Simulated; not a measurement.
# TiS: single point with PBE+U

TiS:

```
CELL_PARAMETERS angstrom
0.00000 2.96096 2.96096
2.96096 0.00000 2.96096
2.96096 2.96096 0.00000
ATOMIC_POSITIONS crystal
Ti 0.00000 0.00000 0.00000
S 0.25000 0.25000 0.25000
```

The cell comes from a database or a generator and needn't be the stable form of this composition.

| Property | Result |
| --- | --- |
| Program | unnamed code |
| Task | single point |
| Functional | PBE |
| Potentials or basis | built-in PAW |
| Cutoff | 420 eV (not typed: the program's choice for these potentials) |
| k mesh | 6 × 6 × 6 |
| Occupations | gaussian, width 0.05 eV |
| Spin | no spin polarisation |
| Hubbard terms | Ti d U = 6 eV |
| Hubbard projectors | ortho-atomic (the default) |
| Double counting | fll (the default) |

```json
{"Pressure": "-8.2 GPa", "Band gap on the k mesh": "none (metal or under the smearing width)"}
```

Levels at points of the mesh, in eV from the Fermi level:
```tsv
k point	band 6	band 7	band 8	band 9	band 10	band 11	band 12	band 13
(0.00, 0.00, 0.00)	-4.64	-4.64	-4.64	-0.29	1.62	1.62	1.62	1.74
(0.00, 0.00, -0.50)	-5.96	-4.44	-4.44	-0.41	0.58	0.58	1.89	1.89
(0.00, -0.50, -0.50)	-5.73	-4.50	-4.50	-1.34	0.06	0.06	1.51	2.22
```

Eigenvalues of the final occupation matrices:
```csv
site,spin,trace,eigenvalues
site 1,1,1.28,0.04 0.04 0.40 0.40 0.40
```

Wall time 1.4 s on 2 threads of Intel(R) Xeon(R) Platinum 8223CL CPU @ 3.00GHz (Skylake/Cascade Lake) (shared host), peak memory 0.33 GiB.

Caveat: U without spin polarisation on a metal has little footing.
